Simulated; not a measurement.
**ThSi: Hubbard U by linear response, PBE +U (Th: linear-response) (computed with an electronic-structure code, plane waves, PAW)**

Space group Pnma (No. 62). a = 7.927 Å, b = 4.129 Å, c = 5.884 Å, α = 90.00°, β = 90.00°, γ = 90.00°
| atom | site | symmetry | x | y | z |
| --- | --- | --- | --- | --- | --- |
| Th | 4c | .m. | 0.8209 | 0.2500 | 0.1231 |
| Si | 4c | .m. | 0.9609 | 0.2500 | 0.6295 |

Run with:

```bash
dft run input.yaml --threads 8 --pin off --max-ram 12288MiB --backend cpu --events-out ev --progress --plain --runs-dir out
```

input.yaml:

```yaml
crystal:
  lattice:
    - [7.9268355573, 0.0, 0.0]
    - [0.0, 4.129420703, 0.0]
    - [0.0, 0.0, 5.8843672887]
  atoms:
    - { symbol: Th, position: [0.82086632, 0.25, 0.1230701672] }
    - { symbol: Th, position: [0.32086632, 0.25, 0.3769298328] }
    - { symbol: Th, position: [0.17913368, 0.75, 0.8769298328] }
    - { symbol: Th, position: [0.67913368, 0.75, 0.6230701672] }
    - { symbol: Si, position: [-0.0391334563, 0.25, 0.6294582223] }
    - { symbol: Si, position: [0.4608665437, 0.25, 0.8705417777] }
    - { symbol: Si, position: [1.0391334563, 0.75, 0.3705417777] }
    - { symbol: Si, position: [0.5391334563, 0.75, 0.1294582223] }
basis:
  ecutwfc: 420
  ecutrho_ratio: 4
kpoints:
  mp_grid: { grid: [4, 6, 4] }
hamiltonian:
  xc: pbe
  hubbard:
    sites: [{ species: Th, l: f, u_eff: linear-response }]
    lr: { qmesh: [1, 2, 2] }
    projectors: ortho-atomic
scf:
  occupations: { method: gaussian, width: 0.05 }
output:
  forces: true
  stress: true
  eigenvalues: true
  populations: true
  hubbard: { sites: [{ species: Th, l: f }] }
  dos: { projected: true, de: 0.02 }
  write_density: true
  write_potential: true
  elf: true
  volumetric_format: npy
```

Output (shortened):

```
Engine: dft, aarch64-unknown-linux-gnu
davidson cushion auto → on  (block headroom 8 < Hubbard manifold empty extent 28; pin scf.eigensolver.cushion to override)
LR-U cycle 1: input U_eff = [0.000, 0.000, 0.000, 0.000] eV
Crystal: 8 atoms, lattice volume = 192.614 Å³
Basis set: ecut = 420 eV, 3753 PW (Γ), exchange–correlation on 108×60×80 points (8 copies of the dense FFT grid, shifted against one another)
Bands: 40, of which v1, the nominal top of the filled ones, is band 32 counted from 1 (31 counted from 0)
Symmetry: 8 space group operations
Space group: Pnma (ITA 62), of the structure as read, at distance tolerance 5.8e-5 Å
k-points: 36 of 96
Initial wavefunctions: pseudopotential atomic-orbital guess
Functional: x = pbe(κ = 0.804, μ = 0.2195149727645171), c = pbe(β = 0.06672455060314922)
[…]
LR-U reference ψ shed before the perturbed-orbit SCFs — 0.08 GiB of wavefunction and exchange-operator storage released
LR-U cycle 1: largest |computed − input| of the U and V asked for = 1.7636 eV
LR-U result after 1 cycle(s), on the 1×2×2 q mesh at shift [0, 0, 0]:
[…]
  atom   7  Si    -0.00670934     0.00000000     0.02283615
  atom   8  Si    -0.00670934     0.00000000    -0.02283615
--- Stress (GPa, compression-positive) ---
        2.179217       0.000000       0.000000
        0.000000       2.430735       0.000000
        0.000000       0.000000       2.321303
  P = ⅓ Tr σ = 2.3104 GPa (23.104 kbar)
--- Löwdin populations: 8 sites ---
  site symbol       q [e]
     0     Th     11.9767
     1     Th     11.9767
     2     Th     11.9767
     3     Th     11.9767
     4     Si      3.9621
     5     Si      3.9621
     6     Si      3.9621
     7     Si      3.9621
  spilling = 0.003827 (of n_electrons = 64.000000)
--- Occupation matrices: 4 shells (run DFT+U table (ortho-atomic); ε = 1.91e-3) ---
  Th0 f_5F: site group Cs (m)
  Th0 f_5F -      Tr n = 0.1792  λ = 0.014 0.021 0.022 0.024 0.027 0.028 0.041  [yz2 0.58 A''(1.00) | 3× z(x2-y2) 0.26 A'(0.67) | 2× z3 0.26 A'(0.50) | x(x2-3y2) 0.44 A'(1.00)]
  Th1 f_5F: site group Cs (m)
  Th1 f_5F -      Tr n = 0.1792  λ = 0.014 0.021 0.022 0.024 0.027 0.028 0.041  [yz2 0.58 A''(1.00) | 3× z(x2-y2) 0.26 A'(0.67) | 2× z3 0.26 A'(0.50) | x(x2-3y2) 0.44 A'(1.00)]
  Th2 f_5F: site group Cs (m)
  Th2 f_5F -      Tr n = 0.1792  λ = 0.014 0.021 0.022 0.024 0.027 0.028 0.041  [yz2 0.58 A''(1.00) | 3× z(x2-y2) 0.26 A'(0.67) | 2× z3 0.26 A'(0.50) | x(x2-3y2) 0.44 A'(1.00)]
  Th3 f_5F: site group Cs (m)
  Th3 f_5F -      Tr n = 0.1792  λ = 0.014 0.021 0.022 0.024 0.027 0.028 0.041  [yz2 0.58 A''(1.00) | 3× z(x2-y2) 0.26 A'(0.67) | 2× z3 0.26 A'(0.50) | x(x2-3y2) 0.44 A'(1.00)]
  Tr n, λ and their labels are of the run-group-symmetrised matrices; stabiliser: 16 of 16 elements of G0×{1,Θ} (closed), max defect 4.5e-17 at τ = 4.1e-4
```

In short: Hubbard U for Th (atom 1) = 1.76 eV from χ0 = -0.26 and χ = -0.178 eV⁻¹; gap on the mesh zero (metallic on this mesh); pressure 2.3 GPa.

Time: 71 s on 8 threads of Arm Neoverse V1, with other jobs on the host, peak memory 1.7 GiB.

Caveats: U wasn't tested against a finer q mesh; a shell that carries U holds about half an electron or less, so its U is sensitive to the projectors and mainly moves empty levels; filled bands differ between k-points; spin–orbit coupling is left out; stress loosely converged; the cell was built from a structure type's sites at the measured volume.
